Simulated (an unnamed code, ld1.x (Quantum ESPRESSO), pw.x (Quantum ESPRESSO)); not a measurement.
## From atom to crystal: ultrasoft potential for Mg (Z = 12)

```
Element                 : magnesium
Generator               : ld1.x (Quantum ESPRESSO) 7.5
Type                    : ultrasoft
Functional              : LDA (PW92)
Relativity              : scalar-relativistic
Frozen core             : [Ne]
Valence charge          : 2
Reference configuration : 3s2 3p0
Partial waves           : 3s (bound): rcut 1.65, rcutus 2.30 bohr; 3s channel at 0.5 Ry: rcut 1.65, rcutus 2.30 bohr; 3p (bound, empty): rcut 2.40, rcutus 2.55 bohr; 3p channel at 0.25 Ry: rcut 2.40, rcutus 2.55 bohr; 3d channel at 0.35 Ry: rcut 2.15, rcutus 2.95 bohr; 3d channel at 1.4 Ry: rcut 2.15, rcutus 2.95 bohr
Local potential         : all-electron potential smoothed inside 2.85 bohr (lloc = -1)
Core correction         : a·sin(br)/r model core inside 1.80 bohr
Augmentation charge     : PSQ, radius 1.30 bohr
```

Crystal test: fcc Mg in pw.x 7.5, no spin, 13³ k-points, Fermi–Dirac smearing 0.01 Ry, cutoffs 40/360 Ry. The reference is all-electron LAPW (unnamed code) with the same functional, mesh and smearing; V0 and B0 come from Birch–Murnaghan fits to the pressures at five volumes. Errors are pseudo minus all-electron; Δ is the rms difference of the E(V) curves that follow from these fits, minima aligned, over ±6 % about the mean V0. Mesh and smearing are coarse, so the numbers serve the comparison and aren't converged zero-temperature values; the lattice is a test structure that the element need not adopt.

All-electron: a0 = 4.436 Å (V0 = 21.83 Å³/atom), B0 = 38.5 GPa.

How far does the potential miss the all-electron equation of state?

mean pressure error (GPa): +0.04; a0 (Å): 4.438; a0 error (%): +0.03; B0 error (%): +0.0; Δ (meV/atom): 0.2.

```tsv
V (Å³/atom)	P all-electron (GPa)	P pseudo (GPa)
20.779	2.10	2.15
21.326	0.94	0.98
21.873	-0.08	-0.04
22.420	-0.97	-0.94
22.967	-1.77	-1.74
```

At the middle volume, how do free energy and pressure move when the wave cutoff is lowered (ecutrho held at 360 Ry)?

```
cutoff (Ry)  shift of F (meV/atom)  shift of P (GPa)
         18                   +0.3             +0.00
         24                   +0.1             -0.00
         32                   +0.0             +0.00
```

The run at the middle volume (84 k-points, 5 iterations) took about 4.3 s on one core of a shared host (Neoverse-V2, 96 threads, 742 GiB, load 22).
